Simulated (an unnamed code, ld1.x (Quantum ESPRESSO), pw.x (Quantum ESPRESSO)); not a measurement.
pw.x on fcc K: one setting changed

Potential: norm-conserving Troullier–Martins (Kleinman–Bylander form), ld1.x (Quantum ESPRESSO) 7.5, PBE; core [Ar], reference 4s1 4p0; waves: 4s (bound): rc 5.66 bohr; 4p (bound, empty): rc 4.64 bohr; 3d channel at -0.15 Ry: rc 4.92 bohr; 4f channel at 0.15 Ry: rc 6.18 bohr; local part: all-electron potential smoothed inside 4.44 bohr (lloc = -1); core correction: Bessel-smoothed model core, default radius (core density twice the valence density).

The reference run (k-mesh 9³, cutoffs 50/200 Ry, Fermi–Dirac 0.01 Ry, mixing_beta 0.4, conv_thr 1e-9, no spin) gives -0.00 GPa at 74.503 Å³/atom, where all-electron LAPW gives -0.01 GPa. This run, with its own iteration cap, changes degauss to 1e-05, a wrong or extreme entry chosen on purpose.

```
&control
  calculation='scf', prefix='x', pseudo_dir='./', outdir='./tmp', tstress=.true., disk_io='none'
/
&system
  ibrav=0, nat=1, ntyp=1, ecutwfc=50, ecutrho=200, nbnd=7,
  occupations='smearing', smearing='fd', degauss=1e-05
/
&electrons
  conv_thr=1e-09, mixing_beta=0.4, electron_maxstep=70
/
ATOMIC_SPECIES
K 1.0 K.UPF
CELL_PARAMETERS angstrom
  0.00000000 3.33975484 3.33975484
  3.33975484 0.00000000 3.33975484
  3.33975484 3.33975484 0.00000000
ATOMIC_POSITIONS crystal
K 0.0000 0.0000 0.0000
K_POINTS automatic
9 9 9 0 0 0
```

```bash
pw.x < K.scf.in > K.scf.out
```

Problem. How does the run end?

Solution. It converges in 5 iterations; the free energy moves by +26.4 meV/atom and the pressure by -0.03 GPa. With next to no smearing the run approaches the zero-width result on this mesh, which converges more slowly with k-points.

```
Message from routine setup:
     using ibrav=0 with symmetry is DISCOURAGED, use correct ibrav instead
     lattice parameter (alat)  =       8.9254  a.u.
     unit-cell volume          =     502.7712 (a.u.)^3
     number of electrons       =         1.00
     number of Kohn-Sham states=            7
     kinetic-energy cutoff     =      50.0000  Ry
     charge density cutoff     =     200.0000  Ry
     scf convergence threshold =      1.0E-09
     Exchange-correlation= PBE
     number of k points=    35  Fermi-Dirac smearing, width (Ry)=  0.0000
     iteration #  1     ecut=    50.00 Ry     beta= 0.40
     total energy              =      -2.60482902 Ry
     estimated scf accuracy    <       0.00062991 Ry
     iteration #  2     ecut=    50.00 Ry     beta= 0.40
     total energy              =      -2.60480687 Ry
     estimated scf accuracy    <       0.00022605 Ry
     iteration #  3     ecut=    50.00 Ry     beta= 0.40
     total energy              =      -2.60480931 Ry
     estimated scf accuracy    <       0.00000003 Ry
     iteration #  4     ecut=    50.00 Ry     beta= 0.40
     total energy              =      -2.60480942 Ry
     estimated scf accuracy    <          9.6E-09 Ry
     iteration #  5     ecut=    50.00 Ry     beta= 0.40
     the Fermi energy is    -0.2858 ev
!    total energy              =      -2.60480942 Ry
     estimated scf accuracy    <          3.5E-10 Ry
     smearing contrib. (-TS)   =      -0.00000015 Ry
     The total energy is F=E-TS. E is the sum of the following terms:
     one-electron contribution =       0.27971077 Ry
     hartree contribution      =       0.00093220 Ry
     xc contribution           =      -2.52222129 Ry
     ewald contribution        =      -0.36323094 Ry
     convergence has been achieved in   5 iterations
          total   stress  (Ry/bohr**3)                   (kbar)     P=       -0.26
     Message from routine punch:
     Nothing written, as per user request (disk_io='none')
```

The run took about 12 s on one core of a shared host (Neoverse-V1, 32 threads, 247 GiB, load 8).
